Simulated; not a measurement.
Is this Na₃C₂ structure a true minimum?

The calculation used an electronic-structure code, DFT PBE, scalar-relativistic, plane waves, PAW. Plane waves to 420 eV, a k mesh through Γ of 12×12×6 on the computed 5-atom cell and Gaussian smearing (0.10 eV); collinear spin from starting moments 0 0 0 1.86 1.86 μB.

The cell below (5 atoms, P-3m1 (No. 164)) is relaxed within its symmetry. It is a trial structure, and others of Na₃C₂ can lie lower.

```
Na C
1.0
     4.27678    0.00000    0.00000
    -2.13839    3.70380    0.00000
     0.00000    0.00000    6.32345
Na C
3 2
Direct
  0.00000 0.00000 0.00000
  0.33333 0.66667 0.66280
  0.66667 0.33333 0.33720
  0.33333 0.66667 0.23290
  0.66667 0.33333 0.76710
```

For the test it was strained at random by about 1.5 %, the atoms were moved at random (σ = 0.05 Å), and all was relaxed without symmetry on a coarse k mesh with 0.1 eV smearing.

The k mesh leaves about 4 meV/atom of noise in metals.

(1) Is the structure stable against such a distortion?

Answers

(1) It returns to P-3m1 (No. 164), within 1 meV/atom of the start's energy. No instability shows in this cell, though one random start can't exclude a very soft mode.

Cost: 3 runs of about 6.1 core-minutes in all, on Arm Neoverse V2 (shared hosts).